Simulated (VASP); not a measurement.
# Can a plain input be trusted? Atomisation energy, 5 materials

Plain means here: program defaults with spin kept, smaller boxes. The error is the difference from a run with the tightest settings of the same material. Wanted: atomisation energy within 0.03 eV.

| Material | Functional | Atomisation energy: error (eV) | Worst error over its tolerance |
|---|---|---|---|
| PbS (molecule in box) | PBE | 0.230 | 7.7 |
| TlCl (molecule in box) | HSE06 | 0.112 | 3.7 |
| SiH₂Cl₂ (molecule in box) | PBE | 0.131 | 4.4 |
| IF (molecule in box) | LDA | 0.092 | 3.1 |
| GeSe (molecule in box) | B3LYP | 0.106 | 3.5 |

5 of the 5 plain inputs miss the tolerance; the largest miss is PbS (molecule in box), at 7.7 times it.

## A tuned input: PbS (molecule in box), atomisation energy

PBE; PAW potentials S, Pb_d (PBE set).

INCAR.step1:
```
  PREC = Accurate
  ENCUT = 260
  EDIFF = 1E-6
  ISMEAR = 0
  SIGMA = 0.01
  LREAL = F
  LASPH = T
  ALGO = All
  NELM = 300
  LWAVE = F
  LCHARG = F
  GGA = PE
  ISYM = 0
  ISPIN = 2
  MAGMOM = 2
  ISEARCH = 1
  LMAXMIX = 4
  NBANDS = 9
```

INCAR.step2, as INCAR.step1 but for:
```
- NBANDS = 9
+ NBANDS = 13
```

INCAR.step3:
```
  PREC = Accurate
  ENCUT = 260
  EDIFF = 1E-6
  ISMEAR = 0
  SIGMA = 0.01
  LREAL = F
  LASPH = T
  ALGO = Normal
  NELM = 120
  LWAVE = F
  LCHARG = F
  GGA = PE
  ISYM = 0
  IBRION = 2
  NSW = 40
  EDIFFG = -0.01
```

KPOINTS:
```
Automatic mesh
0
Gamma
  1 1 1
  0 0 0
```

POSCAR.step1:
```
S
1.0
   10.0000000000      0.0000000000      0.0000000000
    0.0000000000     10.4000000000      0.0000000000
    0.0000000000      0.0000000000     10.8000000000
S
1
Direct
    0.5000000000      0.5000000000      0.5000000000
```

POSCAR.step2:
```
Pb
1.0
   10.0000000000      0.0000000000      0.0000000000
    0.0000000000     10.4000000000      0.0000000000
    0.0000000000      0.0000000000     10.8000000000
Pb
1
Direct
    0.5000000000      0.5000000000      0.5000000000
```

POSCAR.step3:
```
PbS
1.0
   12.3100000000      0.0000000000      0.0000000000
    0.0000000000     12.3100000000      0.0000000000
    0.0000000000      0.0000000000     12.3100000000
S Pb
1 1
Direct
    0.5000000015      0.5000000010      0.4061495028
    0.4999999985      0.4999999990      0.5938504972
```

Commands (each step's output is kept before the next begins):
```
cat potpaw_PBE.64/S/POTCAR > POTCAR
cp INCAR.step1 INCAR
cp POSCAR.step1 POSCAR
mpirun -np 4 vasp_gam > vasp.out
cat potpaw_PBE.64/Pb_d/POTCAR > POTCAR
rm WAVECAR CHG
cp INCAR.step2 INCAR
cp POSCAR.step2 POSCAR
mpirun -np 4 vasp_gam > vasp.out
cat potpaw_PBE.64/S/POTCAR potpaw_PBE.64/Pb_d/POTCAR > POTCAR
rm WAVECAR CHG
cp INCAR.step3 INCAR
cp POSCAR.step3 POSCAR
mpirun -np 4 vasp_gam > vasp.out
```

Wall time of the runs: LDA relaxation (2 atoms), 16 min; PBE relaxation (2 runs, 2 to 5 atoms), 49 to 57 min each; B3LYP relaxation (2 atoms), 79 min; HSE06 relaxation (2 atoms), 2.2 h. They ran on 4 MPI ranks of various AMD EPYC and Intel Xeon processors. This isn't a like-for-like benchmark. The hosts were shared with other jobs, which can slow a run.
